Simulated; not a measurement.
Volume per atom: PBEsol against r2SCAN

All results are calculated. Density functional relaxation of cell and atoms to zero stress from the given start, symmetry kept, spin-unpolarised plane waves.

Settings of every row: periodic directions 3; spin orbit no; potentials PAW; k mesh 4x4x6; smearing width 0.02 eV.

Limits: cells from prototypes or lists of computed structures, which needn't be the stable phases (all rows); the starting cells come from relaxations with PBE; cells are computed ones and weren't checked against measured cells or for being the stable phase.

Each row is one system, relaxed from the same start, with functional r2SCAN and with PBEsol. The wave cutoff is 500 eV in the first and 420 eV in the second. The rows are a selection: systems with far-off first values are left out.

```csv
row,formula,space group,atoms in the cell,V at the start (Å³/atom),r2SCAN (Å³),PBEsol (Å³)
1,Mg3CdF8,Cmmm (65),12,11.27,10.753,10.819
2,CaMg3F8,Cmmm (65),12,11.28,10.801,?
3,BaMg3F8,Cmmm (65),12,12.77,12.237,12.223
4,MgCd3F8,Cmmm (65),12,12.93,12.302,12.304
5,CaCd3F8,Cmmm (65),12,13.79,13.134,13.085
6,Ca3CdF8,Cmmm (65),12,13.90,13.318,13.221
7,SrCa3F8,Cmmm (65),12,14.64,14.091,13.929
8,Sr3CaF8,Cmmm (65),12,16.04,15.476,15.249
9,Ba3MgF8,Cmmm (65),12,17.84,17.300,16.962
10,Ba3CaF8,Cmmm (65),12,18.68,18.163,17.759
```

Question: what volume per atom should CaMg3F8 (row 2) have with PBEsol?

Worked estimate. Take the shift, the second value less the first: 0.066, -0.014, 0.002, -0.049, -0.097, -0.162, -0.227, -0.338, -0.404 Å³ in the shown rows, -0.1359 Å³ in the mean. It follows the first value, whose mean is 14.086 Å³: the sums about the means are S_xx = 48.09 and S_xy = -3.126, so the slope is -0.065, and the standard deviation about this line is 0.018 Å³ (about the mean alone 0.160). For the withheld row the shift is -0.1359 − 0.065 × (10.801 − 14.086) = 0.078 Å³, which gives 10.801 + 0.078 = 10.879 Å³.

The calculation gave 10.841 Å³, a shift of 0.040. The estimate is 0.038 Å³ too high, about 2.2 standard deviations; taking the first value unchanged would miss by 0.040 Å³.

Wall time of the runs with 12 atoms in the input: PBEsol relaxation (10 runs), 9.3 to 35 s each; r2SCAN relaxation (10 runs), 6.6 to 35 s each. They ran on one NVIDIA H100 GPU, with 2 threads of AMD EPYC 7R13 (Zen 3). This isn't a like-for-like benchmark. The hosts were shared with other jobs. The program was a development build.
